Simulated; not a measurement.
Antifluorite Na2Te (r2SCAN geometry), in the program:

```yaml
crystal:
  lattice:
    - [0.00000, 3.63908, 3.63908]
    - [3.63908, 0.00000, 3.63908]
    - [3.63908, 3.63908, 0.00000]
  atoms:
    - { symbol: Te, position: [0.00000, 0.00000, 0.00000] }
    - { symbol: Na, position: [0.25000, 0.25000, 0.25000] }
    - { symbol: Na, position: [0.75000, 0.75000, 0.75000] }
```

G0W0@r2SCAN with 528 empty bands, a screening cutoff of 180 eV and a 4×4×4 mesh (PAW, contour deformation) gives 3.815 eV over the mesh points, from an r2SCAN gap of 2.666 eV; it sums over 545 bands with 531 plane waves in the screening and a wave cutoff of 500 eV. G0W0 values are finite-basis, finite-mesh values. No spin polarisation and no zero-point or thermal motion.

(1) Estimate the gap with starting point HSE06, with them a wave cutoff of 420 eV.

(2) Another run gave a Kohn-Sham gap of 2.666 eV and a G0W0 gap of 3.838 eV, summing over 545 bands with 531 plane waves in the screening and a wave cutoff of 500 eV. What was changed?

(3) Another run gave a Kohn-Sham gap of 2.666 eV and a G0W0 gap of 3.750 eV, summing over 235 bands with 229 plane waves in the screening and a wave cutoff of 500 eV. What was changed?

(4) Another run gave a Kohn-Sham gap of 2.666 eV and a G0W0 gap of 3.843 eV, summing over 1042 bands with 941 plane waves in the screening and a wave cutoff of 500 eV. What was changed?

## Answers

(1) 3.929 eV (+0.114 eV), from a Kohn-Sham gap of 2.886 eV.

(2) Frequency model Godby-Needs pole. Only the quasiparticle gap differs.

(3) Empty bands 218, screening cutoff 100 eV. The counts of bands and plane waves show that both rose or fell; the cutoff follows only within a few eV.

(4) Empty bands 1025, screening cutoff 260 eV. The counts of bands and plane waves show that both rose or fell; the cutoff follows only within a few eV.

No spin-orbit coupling is included; it can move band edges with weight on the heavy atoms by tenths of an eV.

Run times: 5 timed runs behind this (inputs of 3 atoms) took 6.1 to 30 s of wall time each (median 16 s), on one NVIDIA H100 GPU, with 2 threads of AMD EPYC 7R13 (Zen 3). The hosts were shared, so the times are rough. The program was a development build.
